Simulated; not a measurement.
# Structures of AlGaSbN: which is lowest?

Plane-wave DFT with scalar-relativistic PAW potentials, cutoff 420 eV, Γ-centred meshes chosen by cell and gap, Gaussian smearing with energies taken to zero width. Every cell was relaxed (cell and atoms) in a run of its own, within the symmetry of its start. Functional: PBEsol.

Relaxed structures (starts from databases or built by putting these elements on another compound's sites):
A. Pmm2, 4 atoms in the computed cell, a = 3.158 Å, b = 4.031 Å, c = 5.748 Å; sites (symmetry × multiplicity) Al mm2 × 1, Ga mm2 × 1, Sb mm2 × 1, N mm2 × 1; start: built
B. P3m1, 4 atoms in the computed cell, a = 3.598 Å, c = 6.611 Å; sites (symmetry × multiplicity) Al 3m. × 1, Ga 3m. × 1, Sb 3m. × 1, N 3m. × 1; start: built

Task: Rank them by energy. Could pressure change the order?

Result:
| structure | group | E − E(lowest) (meV/atom) | V (Å³/atom) | gap on mesh (eV) |
| --- | --- | --- | --- | --- |
| A | Pmm2 | 0.0 | 18.29 | 0.00 |
| B | P3m1 | 217 | 18.53 | 0.00 |

A is lowest, 217 meV/atom under B. The lowest is also the densest of these, so pressure wouldn't bring one of the others in at first order. Other structures may lie lower than all of these, and vibrations aren't counted.

Spin-orbit coupling is left out, which matters for the bands of heavy elements.

Time and hardware: of two timed runs behind this (PBEsol cell relaxation; inputs of 4 atoms), the shorter needed 98 s of wall time and the longer 8.7 min, on 2 threads of Arm Neoverse V1 or Intel Xeon Platinum 8259CL (Skylake/Cascade Lake). The hosts were shared, and the program was a development build.
